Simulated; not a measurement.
ZnO (zincblende), relaxed with r2SCAN: space group F-43m (No. 216), cubic; conventional cell a = 4.553 Å, 11.80 Å³ an atom. Around Zn lie 4 O at 1.97 Å; around O lie 4 Zn at 1.97 Å. It was then strained (isotropic on every length). Unstrained, HSE06 gives 2.406 eV (Γ, 6×6×6 mesh), and the band edges keep their places in every row. Stress is positive in compression. Simulation only: spin-unpolarised, and no claim that this is the phase found in nature.

```tsv
strain (%)	ln(V/V₀)	ΔE_g, HSE06 (eV)	Δpressure, r2SCAN (GPa)
-3.97	-0.1215	+0.249	+23.83
-0.85	-0.0256	+0.055	+4.07
+1.5	+0.0447	-0.097	-6.08
+2.5	+0.0741	-0.163	-9.45
+3.65	+0.1075	-0.241	-12.74
```

Question: Fit ΔE_g = a x + b x² to these rows by least squares, with x = ln(V/V₀).

Answer: The normal equations take Σx² = 3.446e-02, Σx³ = -7.191e-05, Σx⁴ = 3.860e-04, ΣxΔE = -7.398e-02 and Σx²ΔE = -1.620e-04, and give a = -2.15 eV, b = -0.8 eV; the largest residual is 0.001 eV. a is the volume deformation potential of this gap.

Question: Fit the change of pressure in the same way.

Answer: Δpressure = -154.3 x + (342) x² GPa. So B₀ = 154.3 GPa and B′ ≈ 2 × 342/154.3 = 4.4; two terms over so wide a range bias B₀ by a few per cent and B′ by more; the gap's pressure coefficient at zero is −a/B₀ = +14 meV/GPa, with HSE06's a and r2SCAN's B₀.

Question: Predict the withheld row at +0.5 % (x = +0.0150).

Answer: ΔE_g ≈ -2.15 × (+0.0150) + (-0.8) × (+0.0150)² = -0.032 eV, and Δpressure ≈ -2.24 GPa. The runs give -0.033 eV and -2.17 GPa, off by -0.001 eV and +0.07 GPa.

The meshes of the hybrids are coarse, so their gaps aren't converged to the digits shown.

Wall times with 2 atoms in the input: r2SCAN single point (7 runs), 1.1 to 2.7 s each; HSE06 single point (7 runs), 10 to 37 s each. They ran on 2 to 4 threads of Arm Neoverse V1 (where recorded). The times give a sense of scale, and aren't a controlled comparison. Some hosts were shared, and the program was a development build.
